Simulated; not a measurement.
LiAlO2 as one 4-atom ordering (R-3m) on the rocksalt lattice at its r2SCAN geometry, run in a PAW code at 4 levels of theory. No spin polarisation and no zero-point or thermal motion; the cell was built from a prototype and may be hypothetical.

The r2SCAN input:
```yaml
crystal:
  lattice:
    - [1.39832553, 0.8073236211, 4.7201814179]
    - [-1.39832553, 0.8073236211, 4.7201814179]
    - [0.0, -1.6146472423, 4.7201814179]
  atoms:
    - { symbol: Li, position: [1.0, 0.0, 0.0] }
    - { symbol: Al, position: [0.5, 0.5, 0.5] }
    - { symbol: O, position: [0.2384574646, 0.2384574646, 0.2384574646] }
    - { symbol: O, position: [0.7615425354, 0.7615425354, 0.7615425354] }
kpoints:
  mp_grid: { grid: [10, 10, 10] }
  band_path:
    path:
      - [0.0, 0.0, 0.0]
      - [0.5, 0.5, 0.5]
      - [0.8138309954, 0.1861690046, 0.5]
      - [0.5, -0.1861690046, 0.1861690046]
      - [0.5, 0.0, 0.0]
      - [0.3430845023, -0.3430845023, 0.0]
      - [0.6569154977, 0.0, 0.3430845023]
      - [0.5, 0.0, 0.5]
      - [-0.088542, 0.0, 0.088542]
    npoints: 1
hamiltonian:
  xc: r2scan
scf:
  occupations: { method: fixed }
  n_extra_bands: 5
output:
  forces: true
  stress: true
  eigenvalues: true
  write_density: true
  write_potential: true
  elf: true
  volumetric_format: npy
```

Main results, then, where recorded, the levels near the gap in eV from the Fermi energy (columns number the bands from 0), one row a point of the path (Γ, T, H₂, H₀, L, S₀, S₂, F, Γ–S₀ (0.26)):
```
Crystal: 4 atoms, lattice volume = 31.972 Å³
Symmetry: 12 space group operations
Space group: R-3m (ITA 166)
```
```
Basis set: ecut = 500 eV, 815 PW (Γ), FFT grids on a1−a2, a2, −a2+a3
k-points: 116 of 1000
SCF 1 converged in 6 iterations: F = -1889.383096 eV  dr2 = 1.06e-8
Free energy (F): -1889.383096 eV
Fermi energy:    6.134461 eV
--- Forces (eV/Å), atoms counted from 1 ---
  atom   1  Li      0.00000      0.00000      0.00000
  atom   2  Al      0.00000      0.00000      0.00000
  atom   3  O       0.00000      0.00000      0.00041
  atom   4  O       0.00000      0.00000    -0.00041
--- Stress (GPa, compression-positive) ---
        0.020504       0.000000       0.000000
        0.000000       0.020504       0.000000
        0.000000       0.000000       0.017488
  P = ⅓ Tr σ = 0.0195 GPa (0.195 kbar)
```
```tsv
band_6	band_7	band_8	band_9	band_10	band_11
-0.166	-0.129	-0.129	7.471	9.369	15.353
-0.945	-0.199	-0.199	8.475	9.830	13.845
-2.916	-1.160	-1.058	11.631	11.987	13.654
-2.916	-1.160	-1.058	11.631	11.987	13.654
-1.936	-1.929	-1.049	10.664	12.162	12.422
-2.984	-1.140	-1.086	11.655	12.109	13.695
-2.984	-1.140	-1.086	11.655	12.109	13.695
-1.772	-0.787	-0.645	9.196	11.022	12.335
-1.020	-0.370	0.003	8.503	10.536	15.091
```

With r2SCAN the valence top lies at Γ–S₀ (0.26 of the way from Γ) and the conduction bottom at Γ, 7.47 eV higher; the smallest vertical gap, at Γ, is 7.60 eV.

Task: Another run on the same cell gave
```
Basis set: ecut = 500 eV, 815 PW (Γ), FFT grids on a1−a2, a2, −a2+a3
k-points: 65 of 512
SCF 1 stopped early in 2 iterations: F = -1889.385992 eV  dr2 = 3.14e-3
SCF 2 converged in 6 iterations: F = -1889.039648 eV  dr2 = 4.79e-8
hybrid outer 1: dexx = +1.504e-4 eV, tail = 2.29e-7 eV
SCF 3 converged in 3 iterations: F = -1889.039651 eV  dr2 = 4.95e-10
hybrid outer 2: dexx = +1.992e-9 eV, tail = 1.24e-9 eV, Δε = 1.39e-4 eV, ΔF = 2.31e-3 eV/Å
Free energy (F): -1889.039651 eV
Fermi energy:    5.486426 eV
--- Forces (eV/Å), atoms counted from 1 ---
  atom   1  Li      0.00000      0.00000      0.00000
  atom   2  Al      0.00000      0.00000      0.00000
  atom   3  O       0.00000      0.00000    -0.09147
  atom   4  O       0.00000      0.00000      0.09147
--- Stress (GPa, compression-positive) ---
       -1.831115       0.000000       0.000000
        0.000000      -1.831115       0.000000
        0.000000       0.000000      -1.594477
  P = ⅓ Tr σ = -1.7522 GPa (-17.522 kbar)
```
```tsv
band_6	band_7	band_8	band_9	band_10	band_11
-0.138	-0.088	-0.088	8.424	10.322	16.428
-0.929	-0.161	-0.161	9.451	10.807	14.825
-2.956	-1.163	-1.059	12.586	12.971	14.748
-2.956	-1.163	-1.059	12.586	12.971	14.748
-1.957	-1.956	-1.039	11.637	13.159	13.404
-3.025	-1.142	-1.087	12.610	13.098	14.794
-3.025	-1.142	-1.087	12.610	13.098	14.794
-1.795	-0.768	-0.634	10.136	11.974	13.310
-1.004	-0.338	0.034	9.474	11.514	16.167
```
Which level of theory and mesh gave it?

Result: It is r2SCANh, judged by the exchange loop and the size of the gap (a near hybrid could fit too), on 8×8×8; the blocks that differ from the first input, but for the band path:
```yaml
kpoints:
  mp_grid: { grid: [8, 8, 8] }
hamiltonian:
  xc: r2scanh
```
With r2SCANh the valence top lies at Γ–S₀ (0.26 of the way from Γ) and the conduction bottom at Γ, 8.39 eV higher; the smallest vertical gap, at Γ, is 8.51 eV. The mean pressure at these positions is -1.8 GPa, compression counted positive. The stress of a hybrid is loosely converged here.

HSE06. Against the first input these blocks differ (the band path and keys that only write files left aside):
```yaml
kpoints:
  mp_grid: { grid: [8, 8, 8] }
hamiltonian:
  xc: hse06
```

```
Basis set: ecut = 420 eV, 639 PW (Γ), FFT grids on a1−a3, a2−a3, a3
k-points: 65 of 512
SCF 1 stopped early in 2 iterations: F = -1882.912673 eV  dr2 = 5.97e-5
Exchange kernel: α = 0.2500, screened, ω = 0.2079 Å⁻¹, Wigner–Seitz truncation, v(0) = 1046.5287 eV·Å³, q-mesh 8×8×8
SCF 2 stopped early in 5 iterations: F = -1883.293406 eV  dr2 = 1.81e-6
hybrid outer 1: dexx = +5.201e-3 eV, tail = 1.08e-5 eV
SCF 3 converged in 3 iterations: F = -1883.293473 eV  dr2 = 2.48e-9
hybrid outer 2: dexx = +6.667e-8 eV, tail = 8.31e-9 eV, Δε = 2.13e-3 eV, ΔF = 2.75e-3 eV/Å
Free energy (F): -1883.293473 eV
Fermi energy:    5.231354 eV
--- Forces (eV/Å), atoms counted from 1 ---
  atom   1  Li      0.00000      0.00000      0.00000
  atom   2  Al      0.00000      0.00000      0.00000
  atom   3  O       0.00000      0.00000    -0.04505
  atom   4  O       0.00000      0.00000      0.04505
--- Stress (GPa, compression-positive) ---
       -0.925171       0.000000       0.000000
        0.000000      -0.925171       0.000000
        0.000000       0.000000      -0.281623
  P = ⅓ Tr σ = -0.7107 GPa (-7.107 kbar)
```
```tsv
band_6	band_7	band_8	band_9	band_10	band_11
-0.143	-0.077	-0.077	8.458	10.295	16.455
-0.929	-0.150	-0.150	9.476	10.812	14.807
-3.033	-1.189	-1.083	12.555	12.981	14.747
-3.033	-1.189	-1.083	12.555	12.981	14.747
-2.016	-2.010	-1.047	11.592	13.153	13.361
-3.105	-1.168	-1.111	12.579	13.109	14.797
-3.105	-1.168	-1.111	12.579	13.109	14.797
-1.847	-0.766	-0.648	10.131	11.905	13.267
-1.008	-0.333	0.033	9.520	11.502	16.176
```

With HSE06 the valence top lies at Γ–S₀ (0.26 of the way from Γ) and the conduction bottom at Γ, 8.42 eV higher; the smallest vertical gap, at Γ, is 8.53 eV. With the atoms held, the mean pressure is -0.7 GPa (compression positive). The stress of a hybrid is loosely converged here.

Task: In the first input these blocks are replaced (the band path and keys that only write files left aside):
```yaml
crystal:
  host: atoms
kpoints:
  mp_grid: { grid: [8, 8, 8] }
hamiltonian:
  xc:
    exchange: pbe
    correlation: pbe
    exx: { coeff: inverse_dielectric }
```
What comes out?

Result:
```
ε∞ on k-mesh 4×4×4 of a primitive cell: xx 3.1409, yy 3.1409, zz 2.9497; 3/Tr ε∞, of that cell with its empty space = 0.3249775931990287
Basis set: ecut = 420 eV, 639 PW (Γ), FFT grids on a1−a2, a2, −a2+a3
k-points: 65 of 512
SCF 1 stopped early in 2 iterations: F = -1882.914045 eV  dr2 = 6.28e-5
SCF 2 stopped early in 6 iterations: F = -1883.929122 eV  dr2 = 2.76e-6
hybrid outer 1: dexx = +1.412e-2 eV, tail = 3.24e-5 eV
SCF 3 converged in 5 iterations: F = -1883.929352 eV  dr2 = 7.02e-10
hybrid outer 2: dexx = +5.019e-7 eV, tail = 1.46e-8 eV, Δε = 3.16e-3 eV, ΔF = 2.59e-3 eV/Å
Free energy (F): -1883.929353 eV
Fermi energy:    4.313917 eV
--- Forces (eV/Å), atoms counted from 1 ---
  atom   1  Li      0.00000      0.00000      0.00000
  atom   2  Al      0.00000      0.00000      0.00000
  atom   3  O       0.00000      0.00000    -0.14717
  atom   4  O       0.00000      0.00000      0.14717
--- Stress (GPa, compression-positive) ---
       -2.958119       0.000000       0.000000
        0.000000      -2.958119       0.000000
        0.000000       0.000000      -2.143966
  P = ⅓ Tr σ = -2.6867 GPa (-26.867 kbar)
```
```tsv
band_6	band_7	band_8	band_9	band_10	band_11
-0.144	-0.066	-0.066	10.019	11.869	18.146
-0.943	-0.141	-0.141	11.069	12.409	16.407
-3.099	-1.221	-1.114	14.133	14.583	16.473
-3.099	-1.221	-1.114	14.133	14.583	16.473
-2.072	-2.061	-1.066	13.193	14.773	14.971
-3.173	-1.199	-1.142	14.156	14.716	16.528
-3.173	-1.199	-1.142	14.156	14.716	16.528
-1.895	-0.777	-0.665	11.687	13.485	14.871
-1.023	-0.331	0.035	11.103	13.103	17.872
```
With DDH-PBE0 the valence top lies at Γ–S₀ (0.26 of the way from Γ) and the conduction bottom at Γ, 9.98 eV higher; the smallest vertical gap, at Γ, is 10.09 eV. With the atoms held, the mean pressure is -2.7 GPa (compression positive). The stress of a hybrid is loosely converged here.

Small level splittings and stresses of the hybrids carry the error of their coarser meshes.

Totals of different functionals can't be compared.

Cost: 8 timed runs behind this (inputs of 4 atoms) needed 4.2 s to 5.7 min of wall time each (median 47 s), on 2 threads of Arm Neoverse N1. Among them: PBE band structure, 4.2 s; r2SCAN single point, 9.4 s; r2SCAN relaxation, 36 s; PBE relaxation, 39 s; HSE06 single point, 4 min; r2SCANh single point, 5.7 min. Launch command: `dft run input.yaml --threads 2 --pin off --max-ram 2211MiB --backend cpu --events-out ev --progress --plain --runs-dir out`. The times give a sense of scale, and aren't a controlled comparison. The machines were shared with other jobs. The program was a development build.
